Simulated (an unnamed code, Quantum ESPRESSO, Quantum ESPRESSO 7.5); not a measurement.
# Ballistic transmission: CO in line between two Sb chains

How well does the junction conduct in the ballistic limit? It is: CO in line between two Sb chains.

Main program and level: Quantum ESPRESSO 7.5; plane-wave DFT, LDA, GBRV ultrasoft pseudopotentials (cross-check by the unnamed code with PAW datasets).

## (1) Set-up

The cell holds 10 atoms: 8 Sb, 1 C and 1 O. Its edges and angles: a = 7.500 Å, b = 7.500 Å, c = 24.240 Å, α = 90.0°, β = 90.0°, γ = 90.0°. Regions: left lead, 4 atoms (4 Sb); channel, 2 atoms (1 C and 1 O); right lead, 4 atoms (4 Sb). Vacuum lies along a and b. The structure is stacked along c, and the current runs across the ab planes.

## (2) SCF with pw.x

One periodic cell holds a stretch of lead, the junction and more lead; the atoms stay as built.

Contents of scf.in:

```
&control
  prefix = 'scf'
  outdir = './out'
  pseudo_dir = './pseudo'
  calculation = 'scf'
  tprnfor = .true.
/
&system
  ibrav = 0
  nat = 10
  ntyp = 3
  ecutwfc = 34
  ecutrho = 170
  occupations = 'smearing'
  smearing = 'mv'
  degauss = 0.01
/
&electrons
  conv_thr = 1e-07
  mixing_beta = 0.25
  electron_maxstep = 120
  mixing_mode = 'local-TF'
/
ATOMIC_SPECIES
  Sb  121.7600  sb_lda_v1.4.uspp.F.UPF
  C   12.0110  c_lda_v1.2.uspp.F.UPF
  O   15.9990  o_lda_v1.2.uspp.F.UPF
CELL_PARAMETERS angstrom
  7.50000000000000 0.00000000000000 0.00000000000000
  0.00000000000000 7.50000000000000 0.00000000000000
  0.00000000000000 0.00000000000000 24.23990000000000
ATOMIC_POSITIONS crystal
  Sb  0.500000000000 0.500000000000 0.000000000000
  Sb  0.500000000000 0.500000000000 0.113449312910
  Sb  0.500000000000 0.500000000000 0.226898625819
  Sb  0.500000000000 0.500000000000 0.340347938729
  C   0.500000000000 0.500000000000 0.421618901068
  O   0.500000000000 0.500000000000 0.469473883968
  Sb  0.500000000000 0.500000000000 0.546202748361
  Sb  0.500000000000 0.500000000000 0.659652061271
  Sb  0.500000000000 0.500000000000 0.773101374181
  Sb  0.500000000000 0.500000000000 0.886550687090
K_POINTS automatic
  1 1 3 0 0 0
```

Launch:

```console
> OMP_NUM_THREADS=1 mpirun -n 2 pw.x -nk 1 -in scf.in > scf.out
```

Output:

```text
Program PWSCF v.7.5 starts
[citation notice left out]

     Parallel version (MPI & OpenMP), running on       2 processor cores
     Number of MPI processes:                 2
     Threads/MPI process:                     1

     MPI processes distributed on     1 nodes
[...]
Current dimensions of program PWSCF are:
     Max number of different atomic species (ntypx) = 10
     Max number of k-points (npk) =  40000
     Max angular momentum in pseudopotentials (lmaxx) =  4
     Message from routine setup:
     using ibrav=0 with symmetry is DISCOURAGED, use correct ibrav instead

     R & G space division:  proc/nbgrp/npool/nimage =       2
     Subspace diagonalization in iterative solution of the eigenvalue problem:
     a serial algorithm will be used

     Parallelization info
     --------------------
     sticks:   dense  smooth     PW     G-vecs:    dense   smooth      PW
     Min        1354    1088    276               172222   123152   15762
     Max        1355    1089    277               172237   123163   15771
     Sum        2709    2177    553               344459   246315   31533

     Using Slab Decomposition

     bravais-lattice index     =            0
     lattice parameter (alat)  =      14.1729  a.u.
     unit-cell volume          =    9201.3161 (a.u.)^3
     number of atoms/cell      =           10
     number of atomic types    =            3
     number of electrons       =       130.00
     number of Kohn-Sham states=           78
     kinetic-energy cutoff     =      34.0000  Ry
     charge density cutoff     =     170.0000  Ry
     scf convergence threshold =      1.0E-07
     mixing beta               =       0.2500
     number of iterations used =            8  local-TF  mixing
     Exchange-correlation= SLA  PZ   NOGX NOGC
                           (   1   1   0   0   0   0   0)

     celldm(1)=  14.172946  celldm(2)=   0.000000  celldm(3)=   0.000000
     celldm(4)=   0.000000  celldm(5)=   0.000000  celldm(6)=   0.000000

     crystal axes: (cart. coord. in units of alat)
               a(1) = (   1.000000   0.000000   0.000000 )
               a(2) = (   0.000000   1.000000   0.000000 )
               a(3) = (   0.000000   0.000000   3.231987 )

     reciprocal axes: (cart. coord. in units 2 pi/alat)
               b(1) = (  1.000000  0.000000  0.000000 )
               b(2) = (  0.000000  1.000000  0.000000 )
               b(3) = (  0.000000  0.000000  0.309407 )

     PseudoPot. # 1 for Sb read from file:
     ./pseudo/sb_lda_v1.4.uspp.F.UPF
     Pseudo is Ultrasoft + core correction, Zval = 15.0
     Generated by new atomic code, or converted to UPF format
     Using radial grid of  891 points,  6 beta functions with:
                l(1) =   0
                l(2) =   0
                l(3) =   1
                l(4) =   1
                l(5) =   2
                l(6) =   2
     Q(r) pseudized with  8 coefficients,  rinner =    1.350   1.350   1.350
                                                       1.350   1.350

     PseudoPot. # 2 for C  read from file:
     ./pseudo/c_lda_v1.2.uspp.F.UPF
     Pseudo is Ultrasoft + core correction, Zval =  4.0
     Generated by new atomic code, or converted to UPF format
     Using radial grid of  721 points,  4 beta functions with:
                l(1) =   0
                l(2) =   0
                l(3) =   1
                l(4) =   1
     Q(r) pseudized with  8 coefficients,  rinner =    1.100   1.100   1.100

     PseudoPot. # 3 for O  read from file:
     ./pseudo/o_lda_v1.2.uspp.F.UPF
     Pseudo is Ultrasoft + core correction, Zval =  6.0
     Generated by new atomic code, or converted to UPF format
     Using radial grid of  737 points,  5 beta functions with:
                l(1) =   0
                l(2) =   0
                l(3) =   1
                l(4) =   1
                l(5) =   2
     Q(r) pseudized with  8 coefficients,  rinner =    0.900   0.900   0.900
                                                       0.900   0.900

     atomic species   valence    mass     pseudopotential
     Sb               15.00   121.76000     Sb( 1.00)
     C                 4.00    12.01100     C ( 1.00)
     O                 6.00    15.99900     O ( 1.00)

      8 Sym. Ops. (no inversion) found

   Cartesian axes

     site n.     atom                  positions (alat units)
         1        Sb     tau(   1) = (   0.5000000   0.5000000   0.0000000  )
         2        Sb     tau(   2) = (   0.5000000   0.5000000   0.3666667  )
         3        Sb     tau(   3) = (   0.5000000   0.5000000   0.7333333  )
         4        Sb     tau(   4) = (   0.5000000   0.5000000   1.1000000  )
         5        C      tau(   5) = (   0.5000000   0.5000000   1.3626667  )
         6        O      tau(   6) = (   0.5000000   0.5000000   1.5173333  )
         7        Sb     tau(   7) = (   0.5000000   0.5000000   1.7653200  )
         8        Sb     tau(   8) = (   0.5000000   0.5000000   2.1319867  )
         9        Sb     tau(   9) = (   0.5000000   0.5000000   2.4986533  )
        10        Sb     tau(  10) = (   0.5000000   0.5000000   2.8653200  )

     number of k points=     2  Marzari-Vanderbilt smearing, width (Ry)=  0.0100
                       cart. coord. in units 2pi/alat
        k(    1) = (   0.0000000   0.0000000   0.0000000), wk =   0.6666667
        k(    2) = (   0.0000000   0.0000000   0.1031357), wk =   1.3333333

     Dense  grid:   344459 G-vectors     FFT dimensions: (  60,  60, 192)

     Smooth grid:   246315 G-vectors     FFT dimensions: (  54,  54, 180)

     Estimated max dynamical RAM per process >     750.34 MB

     Estimated total dynamical RAM >       1.47 GB

     Initial potential from superposition of free atoms

     starting charge     121.9999, renormalised to     130.0000

     negative rho (up, down):  1.176E-03 0.000E+00
     Starting wfcs are   80 randomized atomic wfcs

     total cpu time spent up to now is        3.0 secs

     per-process dynamical memory:   170.8 Mb

     Self-consistent Calculation

     iteration #  1     ecut=    34.00 Ry     beta= 0.25
     Davidson diagonalization with overlap
     ethr =  1.00E-02,  avg # of iterations = 13.5

     negative rho (up, down):  6.460E-02 0.000E+00

     total cpu time spent up to now is       13.9 secs

     total energy              =   -1522.49895914 Ry
     estimated scf accuracy    <      33.77617174 Ry

     iteration #  2     ecut=    34.00 Ry     beta= 0.25
[...]
negative rho (up, down):  5.655E-01 0.000E+00

[...]
iteration #  4     ecut=    34.00 Ry     beta= 0.25
[...]
negative rho (up, down):  6.309E-01 0.000E+00

[...]
total energy              =   -1519.26256313 Ry
     estimated scf accuracy    <       0.51635358 Ry

     iteration #  5     ecut=    34.00 Ry     beta= 0.25
[...]
negative rho (up, down):  5.340E-01 0.000E+00

[...]
total energy              =   -1519.13205220 Ry
     estimated scf accuracy    <       0.33602624 Ry

     iteration #  6     ecut=    34.00 Ry     beta= 0.25
[...]
negative rho (up, down):  4.989E-01 0.000E+00

[...]
total energy              =   -1519.13909390 Ry
     estimated scf accuracy    <       0.10084158 Ry

     iteration #  7     ecut=    34.00 Ry     beta= 0.25
[...]
negative rho (up, down):  2.980E-01 0.000E+00

[...]
total energy              =   -1519.11262956 Ry
     estimated scf accuracy    <       0.04588217 Ry

     iteration #  8     ecut=    34.00 Ry     beta= 0.25
[...]
negative rho (up, down):  2.654E-01 0.000E+00

[...]
total energy              =   -1519.11417218 Ry
     estimated scf accuracy    <       0.01660321 Ry

     iteration #  9     ecut=    34.00 Ry     beta= 0.25
[...]
negative rho (up, down):  4.023E-02 0.000E+00

[...]
total energy              =   -1519.09945018 Ry
     estimated scf accuracy    <       0.01005765 Ry

     iteration # 10     ecut=    34.00 Ry     beta= 0.25
[...]
negative rho (up, down):  3.485E-02 0.000E+00

[...]
total energy              =   -1519.10064627 Ry
     estimated scf accuracy    <       0.00221357 Ry

     iteration # 11     ecut=    34.00 Ry     beta= 0.25
[...]
negative rho (up, down):  1.030E-02 0.000E+00

[...]
total energy              =   -1519.09963297 Ry
     estimated scf accuracy    <       0.00125227 Ry

     iteration # 12     ecut=    34.00 Ry     beta= 0.25
[...]
negative rho (up, down):  2.861E-03 0.000E+00

[...]
total energy              =   -1519.09957114 Ry
     estimated scf accuracy    <       0.00048252 Ry

     iteration # 13     ecut=    34.00 Ry     beta= 0.25
[...]
negative rho (up, down):  3.662E-04 0.000E+00

[...]
total energy              =   -1519.09961289 Ry
     estimated scf accuracy    <       0.00006460 Ry

     iteration # 14     ecut=    34.00 Ry     beta= 0.25
[...]
negative rho (up, down):  6.917E-05 0.000E+00

[...]
total energy              =   -1519.09961800 Ry
     estimated scf accuracy    <       0.00002668 Ry

     iteration # 15     ecut=    34.00 Ry     beta= 0.25
[...]
negative rho (up, down):  7.391E-05 0.000E+00

[...]
total energy              =   -1519.09962090 Ry
     estimated scf accuracy    <       0.00000485 Ry

     iteration # 16     ecut=    34.00 Ry     beta= 0.25
[...]
negative rho (up, down):  1.586E-04 0.000E+00

[...]
total energy              =   -1519.09962554 Ry
     estimated scf accuracy    <       0.00000363 Ry

     iteration # 17     ecut=    34.00 Ry     beta= 0.25
[...]
negative rho (up, down):  1.738E-04 0.000E+00

[...]
total energy              =   -1519.09962612 Ry
     estimated scf accuracy    <       0.00000051 Ry

     iteration # 18     ecut=    34.00 Ry     beta= 0.25
[...]
negative rho (up, down):  1.792E-04 0.000E+00

[...]
total energy              =   -1519.09962643 Ry
     estimated scf accuracy    <       0.00000022 Ry

     iteration # 19     ecut=    34.00 Ry     beta= 0.25
[...]
negative rho (up, down):  2.148E-04 0.000E+00

[...]
total energy              =   -1519.09962658 Ry
     estimated scf accuracy    <       0.00000010 Ry

     iteration # 20     ecut=    34.00 Ry     beta= 0.25
[...]
negative rho (up, down):  2.164E-04 0.000E+00

[...]
End of self-consistent calculation

          k = 0.0000 0.0000 0.0000 ( 30837 PWs)   bands (ev):

   -31.7422 -31.3294 -31.3294 -31.2766 -31.2345 -31.1305 -31.1094 -31.1090
   -31.0923 -31.0923 -31.0569 -31.0569 -31.0405 -31.0405 -31.0186 -30.9971
   -30.9967 -30.9811 -30.9807 -30.9295 -30.9295 -30.9182 -30.9176 -30.9056
   -30.9054 -30.8634 -30.8415 -30.8415 -30.7973 -30.7970 -30.7920 -30.7653
   -30.7653 -30.7451 -30.7447 -30.7396 -30.7293 -30.7293 -30.6415 -30.6412
   -27.1998 -16.1738 -12.9443 -12.5423 -12.2868 -11.7716 -11.2106 -10.4948
   -10.4948 -10.2624  -9.4525  -8.1164  -7.3167  -5.1593  -3.8454  -3.8454
    -3.8153  -3.8153  -3.7711  -3.3060  -3.3060  -3.2031  -3.2031  -2.2619
    -2.2619  -2.1071  -2.1071  -1.8132  -1.0517  -1.0517  -0.6977  -0.6977
    -0.2942   0.4960   0.4960   1.0441   1.3434   1.4019

          k = 0.0000 0.0000 0.1031 ( 30777 PWs)   bands (ev):

   -31.7421 -31.3291 -31.3291 -31.2769 -31.2343 -31.1305 -31.1094 -31.1089
   -31.0920 -31.0920 -31.0565 -31.0565 -31.0402 -31.0402 -31.0182 -30.9971
   -30.9966 -30.9811 -30.9806 -30.9291 -30.9291 -30.9182 -30.9175 -30.9055
   -30.9053 -30.8636 -30.8415 -30.8415 -30.7973 -30.7969 -30.7916 -30.7652
   -30.7652 -30.7451 -30.7446 -30.7394 -30.7291 -30.7291 -30.6415 -30.6411
   -27.1997 -16.1737 -12.9427 -12.5622 -12.2361 -11.8449 -11.1216 -10.4947
   -10.4947 -10.3740  -9.3200  -8.2826  -7.1716  -5.2881  -3.8966  -3.8966
    -3.7027  -3.7027  -3.5926  -3.5050  -3.5050  -2.9601  -2.9601  -2.5650
    -2.5650  -2.0319  -1.7910  -1.7910  -1.2843  -1.2843  -0.5621  -0.5621
    -0.0492   0.4716   0.4716   1.0639   1.2742   1.4602

     the Fermi energy is    -2.1783 ev

!    total energy              =   -1519.09962663 Ry
     estimated scf accuracy    <       0.00000002 Ry
     smearing contrib. (-TS)   =      -0.00208452 Ry
     internal energy E=F+TS    =   -1519.09754211 Ry

     The total energy is F=E-TS. E is the sum of the following terms:
     one-electron contribution =   -1813.94042762 Ry
     hartree contribution      =     923.01706575 Ry
     xc contribution           =    -356.68516864 Ry
     ewald contribution        =    -271.48901160 Ry

     convergence has been achieved in  20 iterations

     negative rho (up, down):  2.164E-04 0.000E+00

     Forces acting on atoms (cartesian axes, Ry/au):

     atom    1 type  1   force =     0.00000000    0.00000000    0.01606893
     atom    2 type  1   force =     0.00000000    0.00000000    0.01129362
     atom    3 type  1   force =     0.00000000    0.00000000   -0.07356540
     atom    4 type  1   force =     0.00000000    0.00000000    0.04605837
     atom    5 type  2   force =     0.00000000    0.00000000   -0.24884503
     atom    6 type  3   force =     0.00000000    0.00000000    0.02612690
     atom    7 type  1   force =     0.00000000    0.00000000    0.21379517
     atom    8 type  1   force =     0.00000000    0.00000000    0.03079945
     atom    9 type  1   force =     0.00000000    0.00000000   -0.00727575
     atom   10 type  1   force =     0.00000000    0.00000000   -0.01445625

     Total force =     0.342702     Total SCF correction =     0.000379

[...]
=------------------------------------------------------------------------------=
   JOB DONE.
=------------------------------------------------------------------------------=
```

Elapsed: 2.6 min, on 2 MPI ranks of Arm Neoverse V2, shared host; peak memory 1.4 GiB; 5.3 min of CPU time.

Numbers from this step:

| Quantity | Value |
| --- | --- |
| free energy | -20668.4033 eV |
| Fermi energy | -2.178 eV |

The program's own clock; routines nest. Time by routine:

```csv
routine,wall time (s),calls
PWSCF,157.7,1
electrons,152.8,1
c_bands,87.36,20
cegterg,85.65,40
h_psi,56.08,219
fftw,48.33,17534
vloc_psi,42.79,219
sum_band,31.31,20
newd,17.94,21
mix_rho,16.46,20
ffts,9.65,2378
calbec,9.58,267
add_vuspsi,6.39,219
h_psi:calbec,6.38,219
```

The run needed 20 iterations to bring the estimated error under 1e-07 Ry; the largest force on any atom, held or free, is 6.40 eV/Å.

[end of part 1 of 4]

[Logs are printed without paths, hosts, clocks, repeated set-up lines and the standing remarks that a program may print on its own settings, such as how far it seeks lower states.]

[Hosts, paths, dates, database ids (printed as entryN), source tags and the programs' standing remarks are cut or masked in the printed files.]

[Maps of the electrostatic potential energy from the unnamed code leave out the sawtooth potential of an applied field or a dipole correction, so their vacuum need not be flat; planar profiles and work functions include it.]
